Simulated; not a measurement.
An input:

```yaml
crystal:
  lattice:
    - [2.651360103, 0.0, 0.0]
    - [0.0, 2.651360103, 0.0]
    - [0.0, 0.0, 2.651360103]
  atoms:
    - { symbol: Li, position: [0.0, 0.0, 0.0] }
hamiltonian:
  xc: blyp
  pseudopotentials:
    kind: paw
    paw:
      Li: "pseudopotentials/Li.paw"
basis:
  ecutwfc: 420
  fft_grid_basis: typed
kpoints:
  mp_grid: { grid: [13, 13, 13], shift: [0, 0, 0] }
magnetization:
  spin_polarized: false
scf:
  occupations: { method: fermi_dirac, width: 0.1 }
  lower_state_search: "off"
output:
  stress: true
```

and its output:

```
Engine: dft, x86_64-unknown-linux-gnu
Pseudopotentials: kind: paw
Pseudopotential: Li, paw, valence charge 3, recommended cutoff 420 eV (normal) 
Functional definition: BLYP
  parameter beta = 0.0042
  parameter a = 0.04918
  parameter b = 0.132
  parameter c = 0.2533
  parameter d = 0.349
  exchange = b88_x(beta = beta)
  correlation = lyp_c(a = a, b = b, c = c, d = d)
Crystal: 1 atoms, lattice volume = 18.638 Å³
Basis set: ecut = 420 eV, 365 PW (Γ), exchange–correlation on 36×36×36 points (8 copies of the dense FFT grid, shifted against one another)
Bands: 6, of which v1, the nominal top of the filled ones, is band 2 counted from 1 (1 counted from 0)
Symmetry: 48 space group operations
Space group: Pm-3m (ITA 221), of the structure as read, at distance tolerance 2.7e-5 Å
k-points: 84 of 2197
Non-local potential: Li, projectors of the file, l = 0: 3, l = 1: 2, l = 2: 1
PAW form: soft (Blöchl's): semilocal exchange-correlation on the pseudo side does not see the compensation charge
PAW one-centre angular grid: Li, 110 points (default); XC on 96 Gauss nodes
Initial density: superposition of atomic densities (neutral atoms: chi_scale 0, normalization atom), corrected by the library's trained network
Initial wavefunctions: pseudopotential atomic-orbital guess
Functional: x = b88, c = lyp
SCF iter   1: F=—  HF=-204.822435 eV  |F-HF|=—  |Δ(HF+E_count)|=         —  Δρ=7.44e-4  dr2=7.32e-5  ethr=1.77e-3  ⟨swp⟩=4.2  Hψ=3944  notcnv=0
SCF iter   2: F=—  HF=-204.822696 eV  |F-HF|=—  |Δ(HF+E_count)|=   2.61e-4  Δρ=4.12e-4  dr2=1.87e-5  ethr=2.44e-6  ⟨swp⟩=1.8  Hψ=1251  notcnv=0
SCF iter   3: F=—  HF=-204.822849 eV  |F-HF|=—  |Δ(HF+E_count)|=   1.53e-4  Δρ=7.81e-5  dr2=6.06e-7  ethr=6.23e-7  ⟨swp⟩=2.0  Hψ=634  notcnv=0
iter 4 did not close the SCF: its close was put off for the readings that it lacked (scf_convergence_deferred on its scf_iter line)
SCF iter   4: F=-204.822856 eV  HF=-204.822856 eV  |F-HF|=5.04e-8  |Δ(HF+E_count)|=   6.89e-6  Δρ=8.97e-6  dr2=1.11e-8  ethr=2.02e-8  ⟨swp⟩=2.7  Hψ=634  notcnv=0
iter 5 did not close the SCF: its close was put off for the readings that it lacked (scf_convergence_deferred on its scf_iter line)
SCF iter   5: F=-204.822856 eV  HF=-204.822856 eV  |F-HF|=2.90e-10  |Δ(HF+E_count)|=   6.82e-8  Δρ=1.54e-6  dr2=4.79e-10  ethr=3.70e-10  ⟨swp⟩=2.0  Hψ=634  notcnv=0
SCF iter   6: F=-204.822856 eV  HF=-204.822856 eV  |F-HF|=5.54e-12  |Δ(HF+E_count)|=  1.74e-10  Δρ=5.81e-8  dr2=3.70e-13  ethr=1.60e-11  ⟨swp⟩=1.0  Hψ=1372  notcnv=0
SCF 1 converged in 6 iterations: F = -204.822856 eV  dr2 = 3.70e-13
SCF converged after 6 iterations
Free energy (F): -204.822856 eV
Harris-Foulkes:  -204.822856 eV  (|F-HF|=5.54e-12)
Internal energy: -204.811955 eV  (E = F + TS)
E sigma→0 (E₀):  -204.817406 eV
Entropy (-TS):   -0.010900 eV (-10.900 meV/atom)
Fermi energy:    1.694066 eV
--- Per-component energies (eV) ---
  E_band       = -90.982239
  E_kinetic    = 21.554446
  E_local      = -131.379963  (includes V_loc(G=0)·N_el)
  E_nonlocal   = -33.203193
  E_hartree    = 39.044615
  E_xc         = -9.818903
  E_vxc        = -12.737328  (∫ρ·V_xc dr)
  E_paw        = -21.666329  (= ΣΔE_a)
  E_vpaw       = -13.305462  (= ΣTr[D̂ρ^β])
  E_aug_tail   = 0.000028  (compensation charges beyond the density's cutoff)
  E_ewald      = -69.342655
  E_smearing   = -0.010900  (= −TS)
  E_closure    = 0.000000  (closes the sum)
  Σ components = -204.822856   (vs F -204.822856, Δ=0.00e0)
--- Stress (GPa, compression-positive) ---
        1.118973       0.000000       0.000000
        0.000000       1.118973       0.000000
        0.000000       0.000000       1.118973
  P = ⅓ Tr σ = 1.1190 GPa (11.190 kbar)
```

The BLYP equation of state behind this took 0.32 s of wall time on 2 threads (processor not recorded). The program was a development build.
